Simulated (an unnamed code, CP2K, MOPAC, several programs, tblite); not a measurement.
Energy against volume for AlN, 4H polytype, at fixed shape and fractional coordinates, computed by several methods (PBE and r2SCAN, where shown, with plane waves in the unnamed code); the cell shown is that of r2SCAN. With free coordinates or axes held, a curve is too stiff, and on another method's shape its minimum isn't the method's own volume. It is hexagonal, P6_3mc (No. 186); a = 3.097 Å, c = 10.034 Å in the conventional setting, 10.42 Å³ an atom. Around Al lie 4 N at 1.89–1.90 Å; around Al lie 4 N at 1.89 Å; around N lie 4 Al at 1.89–1.90 Å; around N lie 4 Al at 1.89 Å. Computed, not measured; no magnetism was allowed, and whether the structure is a known phase isn't checked. Energies count from each curve's lowest point; fits are third-order Birch-Murnaghan.

```
Al N
1.0
     3.09716    0.00000    0.00000
    -1.54858    2.68222    0.00000
     0.00000    0.00000   10.03394
Al N
4 4
Direct
  0.00000 0.00000 0.99873
  0.33333 0.66667 0.24984
  0.00000 0.00000 0.49873
  0.66667 0.33333 0.74984
  0.00000 0.00000 0.18821
  0.33333 0.66667 0.43822
  0.00000 0.00000 0.68821
  0.66667 0.33333 0.93822
```

PBE/SZV (CP2K), on the shape of the cell shown:

| V (Å³/atom) | E (meV/atom) |
| --- | --- |
| 9.169 | 301.83 |
| 9.794 | 135.28 |
| 10.419 | 40.55 |
| 11.045 | 0.00 |
| 11.670 | 0.72 |

V₀ = 11.34 Å³ an atom and B₀ = 168 GPa.

PBE, on the shape of its own relaxed cell:

| V (Å³/atom) | E (meV/atom) |
| --- | --- |
| 10.020 | 25.63 |
| 10.340 | 6.09 |
| 10.660 | 0.00 |
| 10.980 | 5.49 |
| 11.300 | 20.97 |

V₀ = 10.66 Å³ an atom and B₀ = 193 GPa.

GFN1-xTB (tblite), on the shape of the cell shown, as a cluster of 128 atoms at the zone centre:
```csv
V (Å³/atom),E (meV/atom)
9.169,564.92
9.794,329.95
10.419,169.30
11.045,64.12
11.670,0.00
```
This method gives a far smaller gap than DFT, or none.
The lowest point is an end point, so the minimum isn't bracketed.

PM7 (MOPAC), on the shape of the cell shown, as a cluster of 128 atoms at the zone centre:

| V (Å³/atom) | E (meV/atom) |
| --- | --- |
| 9.169 | 1397.84 |
| 9.794 | 768.00 |
| 10.419 | 357.51 |
| 11.045 | 114.10 |
| 11.670 | 0.00 |

The lowest point is an end point, so the minimum isn't bracketed.

light PBE (260 eV, its own mesh), on the shape of the cell shown:
```csv
V (Å³/atom),E (meV/atom)
9.586,110.13
10.003,49.50
10.419,17.90
10.836,0.00
11.253,18.77
11.670,34.43
```
The points scatter about a smooth fit, as a low cutoff and a light mesh can make them, so no fit is quoted.

Wall times, where recorded: PBE single point in the unnamed code (11 runs, 8 atoms), 0.8 to 2.1 s each on 2 threads. They ran on Arm Neoverse V1. The times give a sense of scale. The hosts were shared, and the unnamed code was a development build.
